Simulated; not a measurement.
# BeTe (Fm-3m): reference runs

Reference runs on BeTe: the cell as given and a disturbed copy.

Program: an electronic-structure code. These are calculated values, not measurements. Logs are shortened: lines on timing, memory, paths and dates and some standing lists are left out, and cuts for length are marked.

## (1) Starting point

It takes space group Fm-3m (No. 225, cubic). Conventional cell: a = 5.361 Å, b = 5.361 Å, c = 5.361 Å, α = 90.00°, β = 90.00°, γ = 90.00°. Be (site symmetry m-3m) is surrounded by 6 Te at 2.68 Å. Te (site symmetry m-3m) has 6 Be at 2.68 Å as nearest neighbours.

The cell was built by a generator and needn't be a form met in nature.

## (2) Single point, PBE

input.yaml

```yaml
crystal:
  lattice:
    - [0.0, 2.68031, 2.68031]
    - [2.68031, 0.0, 2.68031]
    - [2.68031, 2.68031, 0.0]
  atoms:
    - { symbol: Be, position: [0.5, 0.5, 0.5] }
    - { symbol: Te, position: [0.0, 0.0, 0.0] }
hamiltonian:
  xc: pbe
  pseudopotentials: { kind: paw }
kpoints:
  mp_grid: { grid: [9, 9, 9] }
scf:
  occupations: { method: fermi_dirac, width: 0.05 }
output:
  forces: true
  stress: true
  eigenvalues: true
```

Potentials or basis: built-in PAW.

Command:

```
> dft run input.yaml --threads 2 --pin off --max-ram 5632MiB --backend cpu --events-out ev --progress --plain --runs-dir out
```

The program printed:

```text
Warning: RAYON_NUM_THREADS=2 ignored (pool sized by the plan → 2); use --threads N
Engine: dft, aarch64-unknown-linux-gnu
Pseudopotentials: kind: paw
Pseudopotential: Be, paw, valence charge 2, recommended cutoff 420 eV (normal), Be.paw
Pseudopotential: Te, paw, valence charge 16, recommended cutoff 420 eV (normal), Te.paw
Functional definition: PBE
  parameter kappa = 0.804
  parameter beta = 0.06672455060314922
  exchange = pbe_x(kappa = kappa, mu = beta*pi^2/3)
  correlation = pbe_c(beta = beta)
Crystal: 2 atoms, lattice volume = 38.511 Å³
Basis set: ecut = 420 eV, 749 PW (Γ), exchange–correlation on 54×54×54 points (8 copies of the dense FFT grid, shifted against one another)
Bands: 13, of which v1, the nominal top of the filled ones, is band 9 counted from 1 (8 counted from 0)
Symmetry: 48 space group operations
Space group: Fm-3m (ITA 225), of the structure as read, at distance tolerance 3.4e-5 Å
k-points: 35 of 729
Non-local potential: Be, projectors of the file, l = 0: 2, l = 1: 2, l = 2: 1
Non-local potential: Te, projectors of the file, l = 0: 2, l = 1: 2, l = 2: 2, l = 3: 2
PAW form: soft (Blöchl's): semilocal exchange-correlation on the pseudo side does not see the compensation charge
PAW one-centre angular grid: Be, 110 points (default); XC on 64 Gauss nodes
PAW one-centre angular grid: Te, 590 points (default); XC on 64 Gauss nodes
Initial density: superposition of atomic densities (neutral atoms: chi_scale 0, normalization atom), corrected by the library's trained network
Initial wavefunctions: pseudopotential atomic-orbital guess
Functional: x = pbe(κ = 0.804, μ = 0.2195149727645171), c = pbe(β = 0.06672455060314922)
SCF iter   1: F=—  HF=-7072.423530 eV  |F-HF|=—  |Δ(HF+E_count)|=         —  Δρ=1.81e-3  dr2=2.07e-3  ethr=1.77e-3  ⟨swp⟩=7.4  Hψ=2727  notcnv=0
preconditioner: auto → none  [insulator: Δε(μ)=0.199 eV  Ē_g=10.112 eV  σ=0.050 eV  W_gap=0.67  n_scr=14 (ndim 8)  ℏωp=16.9 eV  f_vac=0.000  D(μ)=0.58/eV (n_scr^D=0)  ε∞_Penn≈3.8]
SCF iter   2: F=—  HF=-7072.422911 eV  |F-HF|=—  |Δ(HF+E_count)|=   6.19e-4  Δρ=5.48e-4  dr2=1.09e-4  ethr=1.15e-5  ⟨swp⟩=2.2  Hψ=906  notcnv=0
SCF iter   3: F=—  HF=-7072.423012 eV  |F-HF|=—  |Δ(HF+E_count)|=   1.01e-4  Δρ=2.43e-4  dr2=2.01e-5  ethr=6.07e-7  ⟨swp⟩=2.1  Hψ=551  notcnv=0
SCF iter   4: F=—  HF=-7072.423055 eV  |F-HF|=—  |Δ(HF+E_count)|=   4.34e-5  Δρ=2.38e-5  dr2=1.27e-7  ethr=1.12e-7  ⟨swp⟩=2.0  Hψ=596  notcnv=0
iter 5 did not close the SCF: its close was put off for the readings that it lacked (scf_convergence_deferred on its scf_iter line)
SCF iter   5: F=-7072.423056 eV  HF=-7072.423056 eV  |F-HF|=1.49e-8  |Δ(HF+E_count)|=   2.33e-7  Δρ=5.16e-6  dr2=1.54e-8  ethr=7.08e-10  ⟨swp⟩=2.7  Hψ=771  notcnv=0
SCF iter   6: F=-7072.423056 eV  HF=-7072.423056 eV  |F-HF|=1.46e-10  |Δ(HF+E_count)|=   5.56e-9  Δρ=7.46e-7  dr2=3.21e-10  ethr=8.55e-11  ⟨swp⟩=2.9  Hψ=1872  notcnv=0
SCF 1 converged in 6 iterations: F = -7072.423056 eV  dr2 = 3.21e-10
SCF converged after 6 iterations
Free energy (F): -7072.423056 eV
Harris-Foulkes:  -7072.423056 eV  (|F-HF|=1.46e-10)
Internal energy: -7072.418202 eV  (E = F + TS)
E sigma→0 (E₀):  -7072.420629 eV
Entropy (-TS):   -0.004853 eV (-2.427 meV/atom)
Fermi energy:    9.907991 eV
--- Per-component energies (eV) ---
  E_band       = -231.020133
  E_kinetic    = 198.739663
  E_local      = -1192.664617  (includes V_loc(G=0)·N_el)
  E_nonlocal   = -305.655758
  E_hartree    = 787.316514
  E_xc         = -143.204211
  E_vxc        = -123.991420  (∫ρ·V_xc dr)
  E_paw        = -4722.222661  (= ΣΔE_a)
  E_vpaw       = -382.081618  (= ΣTr[D̂ρ^β])
  E_aug_tail   = -0.000208  (compensation charges beyond the density's cutoff)
  E_ewald      = -1694.726925
  E_smearing   = -0.004853  (= −TS)
  E_closure    = 0.000000  (closes the sum)
  Σ components = -7072.423056   (vs F -7072.423056, Δ=0.00e0)
--- Forces (eV/Å), atoms counted from 1 ---
  atom   1  Be     0.00000000    -0.00000000    -0.00000000
  atom   2  Te    -0.00000000    -0.00000000     0.00000000
  max |Σ_I F_I| component: 1.48e-31 eV/Å
--- Stress (GPa, compression-positive) ---
       -0.092115       0.000000       0.000000
        0.000000      -0.092115      -0.000000
       -0.000000      -0.000000      -0.092115
  P = ⅓ Tr σ = -0.0921 GPa (-0.921 kbar)
--- Band table (eV; the first three rows and the last of 35) ---
  k-point 0: bands = ["-26.8212", "-26.8212", "-26.8187", "-26.8187", "-26.8187", "-3.4096", "9.6813", "9.6813", "9.6813", "13.0043", "16.2212", "16.2212", "16.2212"]
  k-point 1: bands = ["-26.8213", "-26.8213", "-26.8184", "-26.8180", "-26.8180", "-3.2567", "8.4893", "9.6511", "9.6511", "13.5653", "15.4143", "15.4143", "16.1128"]
  k-point 2: bands = ["-26.8219", "-26.8219", "-26.8177", "-26.8158", "-26.8158", "-2.8166", "6.4562", "9.6064", "9.6064", "13.5764", "14.0891", "14.0891", "15.9322"]
  k-point 34: bands = ["-26.8237", "-26.8191", "-26.8163", "-26.8136", "-26.8082", "-0.7088", "4.6805", "5.3555", "6.1842", "12.7025", "13.8586", "16.6609", "18.4714"]
```

Wall time 0.58 s (2 threads of Arm Neoverse V2, shared host); peak memory 0.29 GiB.

Results:

| Property | Result |
| --- | --- |
| Free energy | -7072.4231 eV |
| Pressure | -0.1 GPa |
| Band gap on the k mesh | none (metal or under the smearing width) |

Spin-orbit coupling is left out, which matters for the levels of Te.

## (3) Single point, PBE (atoms moved at random, drawn with an rms of 0.05 Å)

input.yaml: that of step 2 with these lines changed.

```diff
@@ -6,4 +6,4 @@
   atoms:
-    - { symbol: Be, position: [0.5, 0.5, 0.5] }
-    - { symbol: Te, position: [0.0, 0.0, 0.0] }
+    - { symbol: Be, position: [0.494742, 0.493015, 0.492182] }
+    - { symbol: Te, position: [0.004663, 0.00394, 0.00198] }
 hamiltonian:
@@ -19 +19,5 @@
   eigenvalues: true
+  write_density: true
+  write_potential: true
+  elf: true
+  volumetric_format: npy
```

Potentials or basis: built-in PAW.

Command:

```
> dft run input.yaml --threads 2 --pin off --max-ram 5632MiB --backend cpu --events-out ev --progress --plain --runs-dir out
```

It took 8.8 s on 2 threads of Arm Neoverse V2, shared host; peak memory 0.49 GiB.

The run converged. Its results:

* Free energy: -7072.4257 eV
* Pressure: 0.1 GPa
* Largest force: 0.054 eV/Å
* Band gap on the k mesh: none (metal or under the smearing width)

Forces on the atoms (eV/Å):
```
Be  -0.031 -0.030 -0.032
Te   0.031  0.030  0.032
```

Levels at points of the mesh, in eV from the Fermi level:
```tsv
k point	band 6	band 7	band 8	band 9	band 10	band 11	band 12	band 13
(0.00, 0.00, 0.00)	-13.32	-0.24	-0.23	-0.20	3.09	6.11	6.25	6.26
```

The run has no spin-orbit coupling, so splittings on Te are missing.
